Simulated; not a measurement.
# Computed properties of MgZnTe2 (ordering on rocksalt)

All numbers come from an electronic-structure code. Non-magnetic throughout. Whether this structure exists isn't addressed.

Structure: an ordered 4-atom cell of MgZnTe2 on the rocksalt lattice (R-3m), at its r2SCAN minimum. It is trigonal, R-3m (No. 166); a = 4.131 Å, c = 20.336 Å in the conventional setting, 25.04 Å³ an atom. Mg has 6 Te at 2.97 Å; Zn has 6 Te at 2.89 Å; Te has 3 Zn at 2.89 Å and 3 Mg at 2.97 Å.

```
Mg Zn Te
1.0
     2.06550    1.19252    6.77858
    -2.06550    1.19252    6.77858
     0.00000   -2.38503    6.77858
Mg Zn Te
1 1 2
Direct
  0.00000 0.00000 0.00000
  0.50000 0.50000 0.50000
  0.24654 0.24654 0.24654
  0.75346 0.75346 0.75346
```

Relaxed lattice by functional, symmetry kept:
```csv
functional,k mesh,a (Å),c (Å),volume (Å³/atom)
PBE,6×6×6,4.151,20.506,25.50
r2SCAN,6×6×6,4.131,20.336,25.04
```

On this one geometry the levels give:
```tsv
level	k mesh	gap (eV)	kind	edges	least direct gap (eV)	rough cost
PBE	8×8×8	none (overlap 0.47)	–	–	–	30 core-seconds
PBE+SOC	8×8×8	none (overlap 0.43)	–	–	–	3 core-minutes
r2SCAN	8×8×8	none (overlap 0.39)	–	–	–	70 core-seconds
```
All runs use a smearing of 0.02 eV.
Wave cutoffs: 420 eV, 500 eV (r2SCAN).
Points off the special ones are mesh points or PBE's searched band edges, reused at the other levels.
Costs come from shared machines and give only the order; PBE's includes the band path.

r2SCAN gives no gap: the lowest nominally empty band dips 0.39 eV below the top of the last filled one (its bottom at F, the top at k = (1/4, 3/8, 3/8)), so the cell is a metal or semimetal at this level. PBE+SOC gives no gap: the lowest nominally empty band dips 0.43 eV below the top of the last filled one (its bottom at k = (1/8, -3/8, -3/8), the top at T), so the cell is a metal or semimetal at this level.

No level opens a gap, but no hybrid is among them, and semilocal functionals can close a real gap.

Only the levels marked +SOC include spin-orbit coupling.

Coordinates of k points refer to the reciprocal vectors of the primitive cell of the runs.
